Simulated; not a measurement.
**Polymorphs of MgZn2TeSe2**

These are results of DFT PBE, scalar-relativistic, plane waves, PAW, not measurements. All cells share a 420 eV cutoff and Γ-centred k meshes spaced at most about 0.3 Å⁻¹ (about 0.25 or finer for metals, 2π included). No spin polarisation.

The zero of energy is the elements' standard structures at the same level; no fitted shifts are applied.

Temperature and zero-point effects are left out. Larger cells and other orderings weren't all tried, so the list isn't exhaustive. These runs have no spin–orbit coupling, which can matter for Te. The reference forms of Se and Te are held partly by dispersion forces, which this level lacks.

Invented guesses were relaxed alike, and ends that match in structure were merged. ΔE counts from the first row. Coordination counts Se or Te atoms around Mg and Zn (for each partner element, those within 1.25 times its shortest distance or 1.15 times the sum of covalent radii, where it is the nearest in units of that sum or under 1.3; a plus sign parts groups by distance over the sum of covalent radii; the shortest distance is added where it exceeds 1.18 times the sum of covalent radii). The ends were matched against large subsets of the Crystallography Open Database and the Materials Project, so a missing match doesn't prove that a structure is unreported.

| # | reached from | type and space group | atoms | Å³/atom | coordination | ΔE (meV/atom) | gap on mesh (eV) | in databases |
| --- | --- | --- | --- | --- | --- | --- | --- | --- |
| 1 | SrEuP2Pt2 type (P-3m1) | P-3m1 (No. 164) | 6 | 21.5 | Mg 6, Zn 6 | 0 | 0.00 | no match |
| 2 | random cell | P-6m2 (No. 187) | 6 | 26.1 | Mg 6, Zn 1+3 | 54 | 0.00 | no match |
| 3 | CeB2Rh2C type (I4/mmm) | I4/mmm (No. 139) | 6 | 27.2 | Mg 4 from 3.3 Å, Zn 5 | 316 | 0.00 | no match |
| 4 | YCr2Si2C type (P4/mmm) | P4/mmm (No. 123) | 6 | 26.1 | Mg 2, Zn 2+4 | 568 | 0.00 | no match |
| 5 | DyCr2Si2C type (P4/mmm) | P4/mmm (No. 123) | 6 | 27.9 | Mg 2, Zn 4 from 3.1 Å | 696 | 0.00 | no match |

The lowest: Space group P-3m1 (No. 164), trigonal, a = 3.911 Å, c = 9.726 Å. Mg is surrounded by 6 Se at 2.77 Å; Zn has 3 Se at 2.70 Å and 3 Te at 2.87 Å; Te has 6 Zn at 2.87 Å; around Se lie 3 Zn at 2.70 Å and 3 Mg at 2.77 Å. Its energy over the elements is −0.58 eV/atom. Whether it is stable depends on the other phases of the system, which aren't compared here. An observed structure of this formula, if there is one, may be missing.

```
Mg Zn Te Se
1.0
     3.91110    0.00000    0.00000
    -1.95555    3.38711    0.00000
     0.00000    0.00000    9.72570
Mg Zn Te Se
1 2 1 2
Direct
  0.00000 0.00000 0.50000
  0.66667 0.33333 0.18188
  0.33333 0.66667 0.81812
  0.00000 0.00000 0.00000
  0.66667 0.33333 0.66541
  0.33333 0.66667 0.33459
```

The second: Space group P-6m2 (No. 187), hexagonal, a = 4.135 Å, c = 10.589 Å. Mg has 6 Se at 2.82 Å; Zn has 1 Se at 2.31 Å, 3 Te at 2.81 Å and 1 Zn at 2.98 Å; Te has 6 Zn at 2.81 Å; Se has 1 Zn at 2.31 Å, 3 Mg at 2.82 Å and 1 Se at 3.00 Å. Counting Se or Te atoms around Mg and Zn, the first has Mg 6, Zn 6 and the second has Mg 6, Zn 1+3. Cells relaxed within their symmetry can be saddle points.

```
Mg Zn Te Se
1.0
     4.13527    0.00000    0.00000
    -2.06764    3.58125    0.00000
     0.00000    0.00000   10.58920
Mg Zn Te Se
1 2 1 2
Direct
  0.00000 0.00000 0.50000
  0.66667 0.33333 0.14064
  0.66667 0.33333 0.85936
  0.33333 0.66667 0.00000
  0.66667 0.33333 0.64146
  0.66667 0.33333 0.35854
```

Some structure types and database cells were kept out of the candidates from the start, so a known form may be missing.
